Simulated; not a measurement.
This is a single-point calculation with the program on B4Sb3P as one 8-atom ordering (Amm2) on the zincblende lattice; the level of theory is PBE0. The geometry is the r2SCAN minimum.

Input file:
```yaml
crystal:
  lattice:
    - [3.590891334, 0.0, 0.0]
    - [0.0, 3.5893931185, 5.0849055854]
    - [0.0, -3.5893931185, 5.0849055854]
  atoms:
    - { symbol: P, position: [0.0, 0.0026176458, 0.0026176458] }
    - { symbol: Sb, position: [0.5, 0.0022895983, 0.4968214008] }
    - { symbol: Sb, position: [0.5, 0.4968214008, 0.0022895983] }
    - { symbol: Sb, position: [0.0, 0.49967278, 0.49967278] }
    - { symbol: B, position: [0.5, 0.8908217513, 0.8908217513] }
    - { symbol: B, position: [0.0, 0.8857281976, 0.3466988088] }
    - { symbol: B, position: [0.0, 0.3466988088, 0.8857281976] }
    - { symbol: B, position: [0.5, 0.3753498174, 0.3753498174] }
kpoints:
  mp_grid: { grid: [4, 4, 4] }
  band_path:
    path:
      - [0.0, 0.0, 0.0]
      - [0.0, 0.5, 0.5]
      - [0.0, 0.6254291943, 0.3745708057]
      - [0.0, 0.3745708057, -0.3745708057]
      - [0.5, 0.0, 0.0]
      - [0.5, 0.3745708057, -0.3745708057]
      - [0.5, 0.6254291943, 0.3745708057]
      - [0.5, 0.5, 0.5]
      - [0.0, 0.5, 0.0]
    npoints: 1
hamiltonian:
  xc: pbe0
scf:
  occupations: { method: fixed }
  n_extra_bands: 6
output:
  forces: true
  stress: true
  eigenvalues: true
```

Run as `dft run input.yaml --threads 4 --pin off --max-ram 6451MiB --backend cpu --events-out ev --progress --plain --runs-dir out`. It took 7.3 min on 4 threads of AMD EPYC (Zen 3), on a shared host, load about 0.9 per core; peak host memory 2.8 GiB.

**Question.** What does the program print?

**Answer.** The log, with set-up remarks and timings taken out:
```
Pseudopotential: P, paw, valence charge 5, recommended cutoff 420 eV (normal)
Pseudopotential: Sb, paw, valence charge 15, recommended cutoff 420 eV (normal)
Pseudopotential: B, paw, valence charge 3, recommended cutoff 420 eV (normal)
Functional definition: PBE0
Crystal: 8 atoms, lattice volume = 131.080 Å³
Basis set: ecut = 420 eV, 2527 PW (Γ)
Bands: 37, of which v1, the nominal top of the filled ones, is band 31 counted from 1 (30 counted from 0)
Symmetry: 4 space group operations
Space group: Amm2 (ITA 38)
k-points: 21 of 64 (time reversal used)
preconditioner: auto → none  [insulator: Δε(μ)=1.654 eV  ℏωp=18.3 eV]
hybrid outer 1: dexx = +2.638e-2 eV, tail = 1.06e-4 eV
hybrid outer 2: dexx = +4.351e-6 eV, tail = 3.16e-8 eV, Δε = 2.05e-3 eV, ΔF = 9.61e-3 eV/Å
hybrid outer 3: dexx = +9.583e-10 eV, tail = 7.29e-10 eV, Δε = 5.89e-5 eV, ΔF = 1.13e-4 eV/Å
hybrid SCF converged: 3 outer / 15 inner (+5 warm-up)
Free energy (F): -20842.567812 eV
Fermi energy:    9.913090 eV
--- Per-component energies (eV) ---
  E_band       = -553.832822
  E_kinetic    = 882.537017
  E_local      = -5119.761685
  E_nonlocal   = 1171.573397
  E_hartree    = 2335.021176
  E_xc         = -466.879505
  E_vxc        = -389.065291
  E_exx        = -176.937280
  E_paw        = -14593.833915
  E_vpaw       = -1415.284001
  E_ewald      = -4874.283191
  E_core_change = -0.003812
--- Forces (eV/Å), atoms counted from 1 ---
  atom   1  P       0.00000      0.00000    -0.03733
  atom   2  Sb      0.00000      0.02665    -0.01482
  atom   3  Sb      0.00000    -0.02665    -0.01482
  atom   4  Sb      0.00000      0.00000    -0.01638
  atom   5  B       0.00000      0.00000    -0.00989
  atom   6  B       0.00000    -0.05325      0.04216
  atom   7  B       0.00000      0.05325      0.04216
  atom   8  B       0.00000      0.00000      0.00891
--- Stress (GPa, compression-positive) ---
       -1.015764       0.000000       0.000000
        0.000000      -1.752624       0.000000
        0.000000       0.000000      -1.824271
  P = ⅓ Tr σ = -1.5309 GPa (-15.309 kbar)
--- Band table (eV; the first three rows and the last of 21) ---
  k-point 0: bands = […, 7.5250, 7.9511, 8.4024, 9.7852, 9.8052, 9.9131, 11.7111, 12.1924, 12.9412, 13.4133, …]
  k-point 1: bands = […, 7.1503, 7.8332, 7.9224, 8.3185, 9.4452, 9.4995, 12.0187, 13.0167, 13.4828, 14.0323, …]
  k-point 2: bands = […, 5.7489, 6.7936, 8.0274, 8.4789, 8.9931, 9.0378, 12.3059, 13.3355, 13.4698, 14.2237, …]
  k-point 20: bands = […, 5.5375, 5.8915, 7.4669, 7.9496, 7.9873, 8.4328, 11.6128, 11.8638, 12.2512, 12.4294, …]
```
Iteration counts and the last digits belong to this one run.

The rows of the band table are 0: (0, 0, 0) = Γ, 1: (0, 0, 1/4), 2: (0, 0, -1/2) = S, 20: (-1/2, -1/2, -1/2) = T.

Levels at the listed points, from bands.tsv (eV from the Fermi energy, bands near the gap, counted from 0):
```tsv
# k_distance	band_26	band_27	band_28	band_29	band_30	band_31	band_32	band_33	band_34
# fermi_ev = 9.913090
# [0, 0, 0] at k_distance = 0.000000
# [0, 0.5, 0.5] at k_distance = 0.617827
# [0, 0.6254291943, 0.3745708057] at k_distance = 0.837389
# [0, 0.3745708057, -0.3745708057] at k_distance = 1.593637
# [0.5, 0, 0] at k_distance = 2.686948
# [0.5, 0.3745708057, -0.3745708057] at k_distance = 3.342629
# [0.5, 0.6254291943, 0.3745708057] at k_distance = 4.098877
# [0.5, 0.5, 0.5] at k_distance = 4.318439
# [0, 0.5, 0] at k_distance = 5.344281
# levels_relative_to = fermi_ev
0.000	-1.962	-1.511	-0.128	-0.108	0.000	1.798	2.279	3.028	3.500
0.618	-3.346	-2.527	-2.423	-2.163	-1.705	2.094	2.494	3.780	4.837
0.837	-3.027	-2.689	-2.628	-2.330	-1.119	2.546	3.263	3.750	5.006
1.594	-3.027	-2.689	-2.628	-2.330	-1.119	2.546	3.263	3.750	5.006
2.687	-5.369	-5.341	-5.145	-2.727	-1.681	3.654	4.784	5.506	5.686
3.343	-4.125	-3.366	-2.614	-2.280	-2.265	2.226	2.229	2.851	3.163
4.099	-4.125	-3.366	-2.614	-2.280	-2.265	2.226	2.229	2.851	3.163
4.318	-4.022	-2.446	-1.964	-1.926	-1.480	1.700	1.951	2.338	2.516
5.344	-3.119	-1.886	-1.434	-0.920	-0.875	2.393	3.422	3.557	4.311
```
In order the rows are Γ, Y, C₀, Σ₀, Z, A₀, E₀, T, S.

The PBE0 gap is indirect, 1.70 eV (Γ to T), below the direct gap of 1.80 eV at Γ. The gap is the least over the mesh and the extra points. With the atoms held, the mean pressure is -1.5 GPa (compression positive). The stress of a hybrid is loosely converged here. The largest force is 0.07 eV/Å.

(Calculated; spin-unpolarised; the phase may be known or hypothetical.)

Spin-orbit coupling is left out, which matters wherever the heavy atoms make up the band edges.

The meshes of the hybrids are coarse, so their gaps aren't converged to the digits shown.
